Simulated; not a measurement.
**Two states of EuCl$_{2}$**

```yaml
crystal:
  lattice:
    - [3.53607, 3.53607, 0.00000]
    - [-3.53607, 3.53607, 0.00000]
    - [0.00000, 0.00000, 7.07213]
  atoms:
    - { symbol: Eu, position: [0.00000, 0.00000, 0.00000] }
    - { symbol: Eu, position: [0.50000, 0.50000, 0.50000] }
    - { symbol: Cl, position: [0.50000, 0.00000, 0.25000] }
    - { symbol: Cl, position: [0.00000, 0.50000, 0.75000] }
    - { symbol: Cl, position: [0.50000, 0.00000, 0.75000] }
    - { symbol: Cl, position: [0.00000, 0.50000, 0.25000] }
```

Single point with r2SCAN. Cutoff 500 eV, PAW datasets, 5×5×4 Γ-centred k mesh, gaussian filling (width 0.0433 eV).

State A: Eu1 up, Eu2 down (collinear spin). State B: Eu1 up, Eu2 up (collinear spin).

Problem. Compare the two self-consistent states.

Solution. They are level within 1 meV an atom.

| state | free energy (meV/atom) | largest moment in a small sphere (μB) | net moment (μB/cell) | gap on mesh (eV) | pressure (GPa) | largest force (eV/Å) |
| --- | --- | --- | --- | --- | --- | --- |
| A | 0.5 | 6.92 | 0.00 | 1.70 | -1.9 | 0.00 |
| B | 0.0 | 6.92 | 14.00 | 1.60 | -1.9 | 0.00 |

Origin: a known structure type with other elements, at an estimated volume, so it need not be a known compound. Caveats: an odd or shifted mesh can miss the band edges, so this level's true gap may be smaller; f shells without a U or exact exchange are poorly placed.

Timing: of two timed runs behind this (inputs of 6 atoms), the shorter took 67 s of wall time and the longer 92 s, on one thread (processor not recorded). The program was a development build.
